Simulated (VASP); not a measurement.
A run of VASP 6.6.1 is set up as follows.

The input INCAR:

```
SYSTEM = MoS2
ALGO = Normal ; DIPOL = 0.5 0.5 0.637
EDIFF = 1E-6 ; ENCUT = 520
GGA = PS ; IDIPOL = 3
ISIF = 2 ; ISMEAR = 0
LASPH = .True. ; LCHARG = .False.
LDIPOL = .True. ; LREAL = .False.
LWAVE = .False. ; NBANDS = 20
NELM = 100 ; PREC = Accurate
SIGMA = 0.04
```

KPOINTS

```
k-points
0
Gamma
  12 12 1
  0 0 0
```

Contents of POSCAR:

```
MoS2
1.0
    3.1405518056      0.0000000000      0.0000000000
   -1.5702759028      2.7197976456      0.0000000000
    0.0000000000      0.0000000000     25.4727677506
S Mo
2 1
Direct
    0.6666666667      0.3333333333      0.5756611436
    0.6666666667      0.3333333333      0.6989971760
    0.0000000000      1.0000000000      0.6377670057
```

Potentials or basis: VASP PAW PBE potentials, release 64 (S, Mo_sv).

Command:

```bash
$ cat potpaw_PBE.64/S/POTCAR potpaw_PBE.64/Mo_sv/POTCAR > POTCAR
$ mpirun -np 1 vasp_std > vasp.out
```

Question: Estimate the band gap on the k mesh.

Answer: 1.83 eV, direct.

Question: What does it give for the largest force?

Answer: 0.405 eV/Å.

Forces in eV/Å, atoms in the order of the input:
```
S    0.000  0.000  0.405
S    0.000  0.000 -0.064
Mo   0.000  0.000 -0.341
```

Caveat: the PAW data sets were made with another functional, which shifts forces and pressure a little. A hybrid or GW would open this gap; PBEsol tends to underestimate it.

Run time: the PBEsol single point behind this (3 atoms in its input) took 54 s of wall time on one MPI rank of Intel Xeon 6975P-C (Granite Rapids). The host was shared with other jobs, which can slow a run.
